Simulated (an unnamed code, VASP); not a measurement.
**C: VASP beside the unnamed code**

Contents of INCAR:

```
SYSTEM = C
  PREC = Accurate
  ENCUT = 600
  EDIFF = 1E-6
  ISMEAR = -1
  SIGMA = 0.03
  LREAL = .FALSE.
  LASPH = .TRUE.
  NELM = 80
  ALGO = Normal
  ISIF = 3
  LWAVE = .FALSE.
  LCHARG = .FALSE.
  GGA = PE
  IBRION = 2
  NSW = 100
  EDIFFG = -0.005
```

KPOINTS

```
Automatic mesh
0
G
  16 16 16
  0 0 0
```

POSCAR

```
C
1.0
   -1.4062500000      1.4062500000      1.4062500000
    1.4062500000     -1.4062500000      1.4062500000
    1.4062500000      1.4062500000     -1.4062500000
C
1
Direct
    0.0000000000      0.0000000000      0.0000000000
```

Input for the unnamed code:

```yaml
crystal:
  lattice:
    - [-1.40625, 1.40625, 1.40625]
    - [1.40625, -1.40625, 1.40625]
    - [1.40625, 1.40625, -1.40625]
  atoms:
    - { symbol: C, position: [0.0, 0.0, 0.0] }
kpoints:
  mp_grid: { grid: [16, 16, 16] }
scf:
  occupations: { method: fermi_dirac, width: 0.03 }
hamiltonian:
  xc: pbe
  pseudopotentials: { kind: paw, paw: { folder: soft_1 } }
output:
  forces: true
  stress: true
relax:
  f_tol: 0.005
  max_steps: 80
  cell: {}
```

Alike in both runs: task relaxation of cell and atoms; functional PBE; k mesh 16 × 16 × 16; occupations fermi-dirac, width 0.03 eV; no spin polarisation.

|  | VASP | unnamed code |
| --- | --- | --- |
| version | VASP 6.6.1 | unnamed code |
| potentials or method | VASP PAW PBE potentials, release 64 (C) | PAW with the unnamed code's earlier generated frozen-core files (soft_1), scalar-relativistic |
| plane-wave cutoff (eV) | 600 | 420 |
| valence electrons in the cell | 4 | 4 |

The unnamed code gave:

* relaxed volume (Å³/atom): 6.64
* relaxed cell length with the largest relative difference (Å): 2.051
* energy change over the relaxation (meV/atom): -660

Q: Which values does VASP return?

A: Relaxed volume (Å³/atom): 6.64; relaxed cell length with the largest relative difference (Å): 2.051; energy change over the relaxation (meV/atom): -663.

Caveats: the volume moved by over 15 % (VASP).

Cost of the runs:

|  | VASP | unnamed code |
| --- | --- | --- |
| wall time | not given | 5 s |
| run on | 1 core | 1 thread |
| processor | Intel Xeon Platinum 8488C (Sapphire Rapids) | Arm Neoverse V2 |
| launch command | `mpirun -np 1 vasp_std > vasp.out` | `dft run input.yaml --threads 1 --pin off --max-ram 2048MiB --backend cpu --events-out ev --progress --plain --runs-dir out` |

Each time is that of a single run on a host shared with other jobs, which can slow it. The unnamed code's time covers its whole relaxation, of 9 steps. The unnamed code was a development build.
